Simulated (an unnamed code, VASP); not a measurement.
# Al24Mo7S14O36 (MoS2 on Al2O3(0001)) in two plane-wave programs

Wanted: the spread between two codes on one cell, functional and k mesh. The cell is taken from a series of runs on this material, whose earlier steps may have relaxed, scaled, displaced or heated it; both programs get it as it stands.

Main program and level: unnamed code; plane waves, with VASP 6.6.1 beside it; PBE with D3(BJ).

**1. Set-up**

The cell holds 81 atoms: 24 Al, 36 O, 7 Mo and 14 S. Cell: a = 8.413 Å, b = 8.413 Å, c = 29.332 Å, α = 90.0°, β = 90.0°, γ = 60.0°. 1 layer(s) of MoS2 at its own lattice constant on a slab of Al2O3(0001) strained in the plane by up to 1.0 % to a common cell of 61 A^2; gaps of 2.95 A as starting values, lowest layers held; (so at first; earlier steps may have moved the atoms), displaced by a Gaussian of 0.01 A. The outermost Al of the bottom face are to be left free in later relaxations; the layers above them are held. Lattice constants are starting values near those of PBE. Vacuum lies along c.

**2. VASP: single point, PBE with D3(BJ)**

A single point takes one fixed geometry, so differences don't come from the geometry; what else differs is listed under the comparison.

Lines of VASP's logs that name or quote its potential files are left out.

INCAR reads:

```
SYSTEM = Al24Mo7S14O36
PREC = Accurate
ENCUT = 520
EDIFF = 1E-06
NELM = 120
ISMEAR = -1
SIGMA = 0.025
LREAL = Auto
ALGO = Normal
GGA = PE
IVDW = 12
NBANDS = 296
LASPH = .TRUE.
LORBIT = 11
LWAVE = .FALSE.
LCHARG = .FALSE.
ISIF = 2
GGA_COMPAT = .FALSE.
EFERMI = MIDGAP
KPAR = 4
```

POSCAR reads:

```
Al24Mo7S14O36
1.0
    8.4134900000      0.0000000000      0.0000000000
    4.2067400000      7.2863000000      0.0000000000
    0.0000000000      0.0000000000     29.3316100000
Al O Mo S
24 36 7 14
Direct
    0.3315800000      0.0021900000      0.2813200000
    0.3332100000      0.6661400000      0.3137600000
    0.6658200000      0.6674600000      0.3236800000
    0.3337500000      0.9997300000      0.3878400000
    0.3333200000      0.6667000000      0.4027000000
    0.6668100000      0.6672100000      0.4662400000
    0.3365300000      0.0005100000      0.4763100000
    0.3289100000      0.6738500000      0.5123700000
    0.9985700000      0.6668700000      0.2818200000
    0.9995900000      0.3345400000      0.3134800000
    0.3337800000      0.3343200000      0.3240300000
    0.9992500000      0.6675200000      0.3878800000
    0.0010700000      0.3333300000      0.4024800000
    0.3336200000      0.3338600000      0.4662400000
    0.0001800000      0.6643200000      0.4762700000
    0.9982500000      0.3294000000      0.5119300000
    0.6695800000      0.3317500000      0.2821000000
    0.6648300000      0.0007600000      0.3136400000
    0.0010700000      0.9993000000      0.3239800000
    0.6675400000      0.3339000000      0.3879600000
    0.6662600000      0.0015200000      0.4026200000
    0.0002000000      0.0004300000      0.4659800000
    0.6639300000      0.3366400000      0.4763800000
    0.6734600000      0.9983200000      0.5126900000
    0.5627300000      0.8719900000      0.2837500000
    0.5672000000      0.5635600000      0.2846400000
    0.2028300000      0.8999400000      0.2838300000
    0.4379400000      0.4609200000      0.3577600000
    0.4346700000      0.7715700000      0.3575200000
    0.1273600000      0.7686100000      0.3577600000
    0.2310000000      0.2060800000      0.4325300000
    0.2313200000      0.8949400000      0.4327200000
    0.5406900000      0.8968700000      0.4322700000
    0.4390600000      0.1213500000      0.5050800000
    0.4405400000      0.4392800000      0.5050800000
    0.4565900000      0.7799300000      0.5057500000
    0.2305800000      0.5381400000      0.2845100000
    0.2315700000      0.2333500000      0.2852800000
    0.8701300000      0.5626200000      0.2843600000
    0.1054100000      0.1271200000      0.3579500000
    0.1012900000      0.4389300000      0.3578200000
    0.7942200000      0.4349800000      0.3577300000
    0.8948100000      0.8746500000      0.4325100000
    0.8965600000      0.5635300000      0.4323600000
    0.2057200000      0.5643200000      0.4324700000
    0.0948700000      0.7897000000      0.5055500000
    0.1163600000      0.0952000000      0.5056100000
    0.1212500000      0.4410200000      0.5050200000
    0.9015500000      0.2015800000      0.2849500000
    0.8996400000      0.8984000000      0.2841200000
    0.5386200000      0.2310200000      0.2843300000
    0.7711600000      0.7941800000      0.3572300000
    0.7683400000      0.1050700000      0.3577500000
    0.4611700000      0.1019000000      0.3577900000
    0.5632400000      0.5409100000      0.4323700000
    0.5639600000      0.2313700000      0.4324800000
    0.8747400000      0.2314000000      0.4327600000
    0.7643600000      0.4569100000      0.5057600000
    0.7795900000      0.7647500000      0.5057000000
    0.7893100000      0.1163600000      0.5055900000
    0.8555300000      0.7129100000      0.7385100000
    0.4289600000      0.8554800000      0.7385300000
    0.7129500000      0.4288600000      0.7385300000
    0.2854400000      0.5695200000      0.7385900000
    0.5694200000      0.1424100000      0.7386100000
    0.1423000000      0.2854500000      0.7386100000
    0.9991100000      0.9991300000      0.7363500000
    0.6658600000      0.6657600000      0.7919700000
    0.6658200000      0.6657400000      0.6852100000
    0.2344700000      0.8107100000      0.7907000000
    0.2429200000      0.8040200000      0.6846300000
    0.5231600000      0.3800200000      0.7918900000
    0.5240600000      0.3791500000      0.6857800000
    0.0941100000      0.5232400000      0.7918800000
    0.0940800000      0.5240400000      0.6857700000
    0.3799400000      0.0941500000      0.7919000000
    0.3791100000      0.0940700000      0.6857700000
    0.9521500000      0.2344200000      0.7907200000
    0.9504600000      0.2427300000      0.6846400000
    0.8107200000      0.9521200000      0.7906900000
    0.8039200000      0.9506200000      0.6846200000
```

KPOINTS reads:

```
Automatic mesh
0
Gamma
3 3 1
0 0 0
```

The projector-augmented-wave data sets are Al, O, Mo_sv and S (PBE family, release 64).

Started as:

```sh
mpirun -np 8 vasp_std
```

Numbers of over 12 decimals in the logs are rounded to 6 here.

What it wrote:

```text
[banner, memory and clock lines left out]
running    8 mpi-ranks, on    1 nodes
[...]
|                                                                             |
|           W    W    AA    RRRRR   N    N  II  N    N   GGGG   !!!           |
|           W    W   A  A   R    R  NN   N  II  NN   N  G    G  !!!           |
|           W    W  A    A  R    R  N N  N  II  N N  N  G       !!!           |
|           W WW W  AAAAAA  RRRRR   N  N N  II  N  N N  G  GGG   !            |
|           WW  WW  A    A  R   R   N   NN  II  N   NN  G    G                |
|           W    W  A    A  R    R  N    N  II  N    N   GGGG   !!!           |
|                                                                             |
|     For optimal performance we recommend to set                             |
|       NCORE = 2 up to number-of-cores-per-socket                            |
|     NCORE specifies how many cores store one orbital (NPAR=cpu/NCORE).      |
|     This setting can greatly improve the performance of VASP for DFT.       |
|     The default, NCORE=1 might be grossly inefficient on modern             |
|     multi-core architectures or massively parallel machines. Do your        |
|     Unfortunately you need to use the default for GW and RPA                |
|     calculations (for HF NCORE is supported but not extensively tested      |
|     yet).                                                                   |
|                                                                             |

 LDA part: xc-table for (Slater+PW92), standard interpolation
 POSCAR, INCAR and KPOINTS ok, starting setup
[...]
entering main loop
       N       E                     dE             d eps       ncg     rms          rms(c)
DAV:   1     0.399789609270E+04    0.39979E+04   -0.23417E+05  3232   0.139E+03
DAV:   2    -0.208438574972E+03   -0.42063E+04   -0.40929E+04  3728   0.342E+02
DAV:   3    -0.647109743402E+03   -0.43867E+03   -0.43474E+03  3512   0.112E+02
DAV:   4    -0.659825008581E+03   -0.12715E+02   -0.12647E+02  3608   0.202E+01
[...]
DAV:  31    -0.589923576716E+03   -0.18873E-05   -0.31741E-08  1904   0.430E-04    0.231E-04
DAV:  32    -0.589923577815E+03   -0.10993E-05   -0.45015E-08  1864   0.468E-04    0.288E-04
DAV:  33    -0.589923578088E+03   -0.27279E-06   -0.81592E-09  1832   0.258E-04
   1 F= -.60754055E+03 E0= -.60754055E+03  d E =-.294948E-14
```

Parts of OUTCAR (step 2):

```text
  FREE ENERGIE OF THE ION-ELECTRON SYSTEM (eV)
  ---------------------------------------------------
  free  energy   TOTEN  =      -607.5405455279 eV

  energy  without entropy=     -607.5405455279  energy(sigma->0) =     -607.54054553
```

This run has no spin polarisation, so a moment on Mo, if there is one, isn't seen.

**3. The unnamed code: single point, PBE with D3(BJ)**

The unnamed code runs on its default PAW (the set named soft_2) files.

The same cell, functional, mesh and smearing now go to the unnamed code, which takes its cutoff from its data sets.

input.yaml reads:

```yaml
crystal:
  lattice:
    - [8.41349, 0.0, 0.0]
    - [4.20674, 7.2863, 0.0]
    - [0.0, 0.0, 29.33161]
  atoms:
    - { symbol: Al, position: [0.33158, 0.00219, 0.28132] }
    - { symbol: O, position: [0.56273, 0.87199, 0.28375] }
    - { symbol: O, position: [0.5672, 0.56356, 0.28464] }
    - { symbol: O, position: [0.20283, 0.89994, 0.28383] }
    - { symbol: Al, position: [0.33321, 0.66614, 0.31376] }
    - { symbol: Al, position: [0.66582, 0.66746, 0.32368] }
    - { symbol: O, position: [0.43794, 0.46092, 0.35776] }
    - { symbol: O, position: [0.43467, 0.77157, 0.35752] }
    - { symbol: O, position: [0.12736, 0.76861, 0.35776] }
    - { symbol: Al, position: [0.33375, 0.99973, 0.38784] }
    - { symbol: Al, position: [0.33332, 0.6667, 0.4027] }
    - { symbol: O, position: [0.231, 0.20608, 0.43253] }
    - { symbol: O, position: [0.23132, 0.89494, 0.43272] }
    - { symbol: O, position: [0.54069, 0.89687, 0.43227] }
    - { symbol: Al, position: [0.66681, 0.66721, 0.46624] }
    - { symbol: Al, position: [0.33653, 0.00051, 0.47631] }
    - { symbol: O, position: [0.43906, 0.12135, 0.50508] }
    - { symbol: O, position: [0.44054, 0.43928, 0.50508] }
    - { symbol: O, position: [0.45659, 0.77993, 0.50575] }
    - { symbol: Al, position: [0.32891, 0.67385, 0.51237] }
    - { symbol: Al, position: [0.99857, 0.66687, 0.28182] }
    - { symbol: O, position: [0.23058, 0.53814, 0.28451] }
    - { symbol: O, position: [0.23157, 0.23335, 0.28528] }
    - { symbol: O, position: [0.87013, 0.56262, 0.28436] }
    - { symbol: Al, position: [0.99959, 0.33454, 0.31348] }
    - { symbol: Al, position: [0.33378, 0.33432, 0.32403] }
    - { symbol: O, position: [0.10541, 0.12712, 0.35795] }
    - { symbol: O, position: [0.10129, 0.43893, 0.35782] }
    - { symbol: O, position: [0.79422, 0.43498, 0.35773] }
    - { symbol: Al, position: [0.99925, 0.66752, 0.38788] }
    - { symbol: Al, position: [0.00107, 0.33333, 0.40248] }
    - { symbol: O, position: [0.89481, 0.87465, 0.43251] }
    - { symbol: O, position: [0.89656, 0.56353, 0.43236] }
    - { symbol: O, position: [0.20572, 0.56432, 0.43247] }
    - { symbol: Al, position: [0.33362, 0.33386, 0.46624] }
    - { symbol: Al, position: [0.00018, 0.66432, 0.47627] }
    - { symbol: O, position: [0.09487, 0.7897, 0.50555] }
    - { symbol: O, position: [0.11636, 0.0952, 0.50561] }
    - { symbol: O, position: [0.12125, 0.44102, 0.50502] }
    - { symbol: Al, position: [0.99825, 0.3294, 0.51193] }
    - { symbol: Al, position: [0.66958, 0.33175, 0.2821] }
    - { symbol: O, position: [0.90155, 0.20158, 0.28495] }
    - { symbol: O, position: [0.89964, 0.8984, 0.28412] }
    - { symbol: O, position: [0.53862, 0.23102, 0.28433] }
    - { symbol: Al, position: [0.66483, 0.00076, 0.31364] }
    - { symbol: Al, position: [0.00107, 0.9993, 0.32398] }
    - { symbol: O, position: [0.77116, 0.79418, 0.35723] }
    - { symbol: O, position: [0.76834, 0.10507, 0.35775] }
    - { symbol: O, position: [0.46117, 0.1019, 0.35779] }
    - { symbol: Al, position: [0.66754, 0.3339, 0.38796] }
    - { symbol: Al, position: [0.66626, 0.00152, 0.40262] }
    - { symbol: O, position: [0.56324, 0.54091, 0.43237] }
    - { symbol: O, position: [0.56396, 0.23137, 0.43248] }
    - { symbol: O, position: [0.87474, 0.2314, 0.43276] }
    - { symbol: Al, position: [0.0002, 0.00043, 0.46598] }
    - { symbol: Al, position: [0.66393, 0.33664, 0.47638] }
    - { symbol: O, position: [0.76436, 0.45691, 0.50576] }
    - { symbol: O, position: [0.77959, 0.76475, 0.5057] }
    - { symbol: O, position: [0.78931, 0.11636, 0.50559] }
    - { symbol: Al, position: [0.67346, 0.99832, 0.51269] }
    - { symbol: Mo, position: [0.85553, 0.71291, 0.73851] }
    - { symbol: S, position: [0.66586, 0.66576, 0.79197] }
    - { symbol: S, position: [0.66582, 0.66574, 0.68521] }
    - { symbol: Mo, position: [0.42896, 0.85548, 0.73853] }
    - { symbol: S, position: [0.23447, 0.81071, 0.7907] }
    - { symbol: S, position: [0.24292, 0.80402, 0.68463] }
    - { symbol: Mo, position: [0.71295, 0.42886, 0.73853] }
    - { symbol: S, position: [0.52316, 0.38002, 0.79189] }
    - { symbol: S, position: [0.52406, 0.37915, 0.68578] }
    - { symbol: Mo, position: [0.28544, 0.56952, 0.73859] }
    - { symbol: S, position: [0.09411, 0.52324, 0.79188] }
    - { symbol: S, position: [0.09408, 0.52404, 0.68577] }
    - { symbol: Mo, position: [0.56942, 0.14241, 0.73861] }
    - { symbol: S, position: [0.37994, 0.09415, 0.7919] }
    - { symbol: S, position: [0.37911, 0.09407, 0.68577] }
    - { symbol: Mo, position: [0.1423, 0.28545, 0.73861] }
    - { symbol: S, position: [0.95215, 0.23442, 0.79072] }
    - { symbol: S, position: [0.95046, 0.24273, 0.68464] }
    - { symbol: Mo, position: [0.99911, 0.99913, 0.73635] }
    - { symbol: S, position: [0.81072, 0.95212, 0.79069] }
    - { symbol: S, position: [0.80392, 0.95062, 0.68462] }
kpoints:
  mp_grid: { grid: [3, 3, 1] }
hamiltonian:
  xc: pbe
  dispersion: d3bj
scf:
  occupations: { method: fermi_dirac, width: 0.025 }
output:
  forces: true
  eigenvalues: true
```

Started as:

```sh
dft run input.yaml --threads 6 --pin off --max-ram 102400MiB --backend cuda --events-out ev --progress --plain --runs-dir out
```

What it wrote:

```text
Engine: dft, x86_64-unknown-linux-gnu
Pseudopotentials: kind: paw
Pseudopotential: Al, paw, valence charge 3, recommended cutoff 420 eV (normal), Al.paw
Pseudopotential: O, paw, valence charge 6, recommended cutoff 420 eV (normal), O.paw
Pseudopotential: Mo, paw, valence charge 14, recommended cutoff 420 eV (normal), Mo.paw
Pseudopotential: S, paw, valence charge 6, recommended cutoff 420 eV (normal), S.paw
Functional definition: PBE
  parameter kappa = 0.804
  parameter beta = 0.066725
  exchange = pbe_x(kappa = kappa, mu = beta*pi^2/3)
  correlation = pbe_c(beta = beta)
device memory: the entry about to start is reckoned to put 26.1 GiB on a device that reports 78.6 GiB free
GPU FFT provider: cuFFT
GPU libraries: cuBLAS 13.8.2, cuFFT 12.4.0, cuSOLVER 12.3.4
Crystal: 81 atoms, lattice volume = 1798.122 Å³
Basis set: ecut = 420 eV, 35097 PW (Γ), exchange–correlation on 120×120×400 points (8 copies of the dense FFT grid, shifted against one another)
Bands: 316, of which v1, the nominal top of the filled ones, is band 235 counted from 1 (234 counted from 0)
Symmetry: 1 space group operations
Space group: P1 (ITA 1), of the structure as read, at distance tolerance 1.2e-4 Å
k-points: 5 of 9 (time reversal used)
Non-local potential: Al, projectors of the file, l = 0: 2, l = 1: 2, l = 2: 1
Non-local potential: O, projectors of the file, l = 0: 2, l = 1: 2, l = 2: 1
Non-local potential: Mo, projectors of the file, l = 0: 3, l = 1: 2, l = 2: 2, l = 3: 1
Non-local potential: S, projectors of the file, l = 0: 2, l = 1: 2, l = 2: 2
PAW form: soft (Blöchl's): semilocal exchange-correlation on the pseudo side does not see the compensation charge
PAW one-centre angular grid: Al, 110 points (default); XC on 64 Gauss nodes
PAW one-centre angular grid: O, 110 points (default); XC on 64 Gauss nodes
PAW one-centre angular grid: Mo, 590 points (default); XC on 64 Gauss nodes
PAW one-centre angular grid: S, 110 points (default); XC on 64 Gauss nodes
Initial density: superposition of atomic densities (neutral atoms: chi_scale 0, normalization atom), corrected by the library's trained network
Initial wavefunctions: pseudopotential atomic-orbital guess
GPU buffer pool allocated for 720000 grid points (all kernels)
GPU transforms: local potential and band sums: pruned to the plane-wave sphere, on 60×60×200
Functional: x = pbe(κ = 0.804, μ = 0.219515), c = pbe(β = 0.066725)
SCF iter   1: F=—  HF=-80763.115969 eV  |F-HF|=—  |Δ(HF+E_count)|=         —  Δρ=2.94e-3  dr2=1.34e-1  ethr=1.77e-3  ⟨swp⟩=8.4  Hψ=8423  notcnv=0  defer=201
preconditioner: auto → Resta (q_TF=auto, 2.182 Å⁻¹)  ε∞=3.2  [insulator: Δε(μ)=1.607 eV  Ē_g=11.977 eV  σ=0.025 eV  W_gap=1.00  n_scr=302 (ndim 8)  ℏωp=17.8 eV  f_vac=0.460  D(μ)=0.00/eV (n_scr^D=0)  ε∞_Penn≈3.2  vacuum switching on, ρ_ref=1.0e-2 e/Å³]
SCF iter   2: F=—  HF=-80763.142721 eV  |F-HF|=—  |Δ(HF+E_count)|=   2.68e-2  Δρ=1.62e-3  dr2=3.94e-2  ethr=2.85e-5  ⟨swp⟩=2.6  Hψ=3056  notcnv=0  defer=359
SCF iter   3: F=—  HF=-80763.159317 eV  |F-HF|=—  |Δ(HF+E_count)|=   1.66e-2  Δρ=9.01e-4  dr2=2.33e-2  ethr=8.38e-6  ⟨swp⟩=2.0  Hψ=2025  notcnv=0  defer=144
automatic band count: iteration 3 solves 273 bands in place of 316: the levels show a gap, and the empty bands left out lie too high to hold charge; the band table lists the bands solved (type scf.n_extra_bands for more)
SCF iter   4: F=—  HF=-80763.163701 eV  |F-HF|=—  |Δ(HF+E_count)|=   4.38e-3  Δρ=3.15e-4  dr2=3.48e-3  ethr=4.95e-6  ⟨swp⟩=2.0  Hψ=2011  notcnv=0  defer=144
SCF iter   5: F=—  HF=-80763.163372 eV  |F-HF|=—  |Δ(HF+E_count)|=   3.29e-4  Δρ=1.92e-4  dr2=1.70e-3  ethr=7.40e-7  ⟨swp⟩=2.8  Hψ=2157  notcnv=0  defer=144
SCF iter   6: F=—  HF=-80763.162740 eV  |F-HF|=—  |Δ(HF+E_count)|=   6.32e-4  Δρ=6.71e-5  dr2=7.32e-5  ethr=3.61e-7  ⟨swp⟩=2.2  Hψ=1975  notcnv=0  defer=144
SCF iter   7: F=—  HF=-80763.163003 eV  |F-HF|=—  |Δ(HF+E_count)|=   2.64e-4  Δρ=2.57e-5  dr2=1.06e-5  ethr=1.56e-8  ⟨swp⟩=2.0  Hψ=2203  notcnv=0  defer=144
SCF iter   8: F=—  HF=-80763.163009 eV  |F-HF|=—  |Δ(HF+E_count)|=   5.63e-6  Δρ=9.61e-6  dr2=3.03e-6  ethr=2.25e-9  ⟨swp⟩=2.0  Hψ=2220  notcnv=0  defer=144
SCF iter   9: F=—  HF=-80763.163010 eV  |F-HF|=—  |Δ(HF+E_count)|=   8.03e-7  Δρ=8.38e-6  dr2=3.75e-6  ethr=6.45e-10  ⟨swp⟩=2.4  Hψ=2061  notcnv=0  defer=144
SCF iter  10: F=—  HF=-80763.163010 eV  |F-HF|=—  |Δ(HF+E_count)|=   2.93e-7  Δρ=2.57e-6  dr2=1.78e-7  ethr=6.45e-10  ⟨swp⟩=2.0  Hψ=1926  notcnv=0  defer=144
SCF iter  11: F=-80763.163010 eV  HF=-80763.163010 eV  |F-HF|=4.32e-8  |Δ(HF+E_count)|=   2.54e-8  Δρ=1.45e-6  dr2=7.56e-8  ethr=2.13e-11  ⟨swp⟩=16.8  Hψ=6750  notcnv=0
SCF 1 converged in 11 iterations: F = -80763.163010 eV  dr2 = 7.56e-8
  greatest PAW one-centre occupation: 0.998 electrons in one spin orbital (limit 2), on the Mo atom at site 69 (counted from 0), in its partial waves of l = 0
[...]
k-point 1: bands = [... 231 lower, 1.0537, 1.0632, 1.0742, 1.0955, 3.2149, 3.2449, 3.2774, 3.3183, ... 34 higher]
  k-point 2: bands = [... 231 lower, 1.0595, 1.0635, 1.0733, 1.0925, 3.2149, 3.2454, 3.2768, 3.3183, ... 34 higher]
  k-point 4: bands = [... 231 lower, 1.0447, 1.0568, 1.0707, 1.1842, 2.8590, 3.3485, 3.3663, 3.3783, ... 34 higher]
```

The job ended after 5.4 s (1 × NVIDIA H100 80GB HBM3 with 6 threads of AMD EPYC 7R13 (Zen 3), shared host; peak memory 1.4 GiB).

**4. Differences**

Known differences besides the potentials themselves: the cutoff is 420 eV in the unnamed code and 520 eV in VASP (PREC = Accurate, projectors in real space). Total energies have different zeros and are not compared.

The two programs side by side:

```tsv
quantity	unnamed code	VASP	difference
gap on the k mesh (eV)	1.646	1.658	-0.012
```

Forces on 8 of the 81 atoms, those with the largest forces and the largest differences (eV/Å; atoms numbered as in POSCAR):

```tsv
atom	unnamed code x, y, z	VASP x, y, z
O25	1.401, 0.710, 0.413	1.434, 0.698, 0.434
O26	-1.589, 0.614, 0.223	-1.597, 0.642, 0.246
O27	0.135, -1.754, 0.433	0.109, -1.775, 0.458
O37	1.228, 0.808, 0.277	1.257, 0.797, 0.300
O38	-1.390, 0.508, 0.038	-1.399, 0.537, 0.061
O49	1.031, 1.136, 0.081	1.060, 1.130, 0.103
O50	-1.619, 0.585, 0.351	-1.626, 0.615, 0.374
O51	0.051, -1.355, 0.297	0.025, -1.372, 0.321
```

The forces differ by 12 meV/Å r.m.s., which is 3.5 % of the r.m.s. force of 0.337 eV/Å (both taken over all components). A gap on the mesh is an upper bound, since the band edges may lie between its points. Where the cell holds vacuum, a pressure given here is an average over it and none of the material.

**5. Outcome**

| Item | Value |
| --- | --- |
| r.m.s. force difference (single point, PBE with D3(BJ)) | 3.5 % of the r.m.s. force |

**Reading.** The r.m.s. force difference is 3.5 % of the r.m.s. force (single point, PBE with D3(BJ)), beyond the 3 % picked in this series as the mark of a large difference. Such differences can come from data sets, numerical settings and the points named under the comparisons, not from the functional's error against experiment.

[Lines on the potential files, build, host, timing and source positions are cut from VASP's logs without a mark.]

[Logs are printed without paths, hosts, clocks, repeated set-up lines and the standing remarks that a program may print on its own settings, such as how far it seeks lower states.]

[Hosts, paths, dates, database ids (printed as entryN), source tags and the programs' standing remarks are cut or masked in the printed files.]

[VASP runs that did not converge can be left out without a line of their own.]
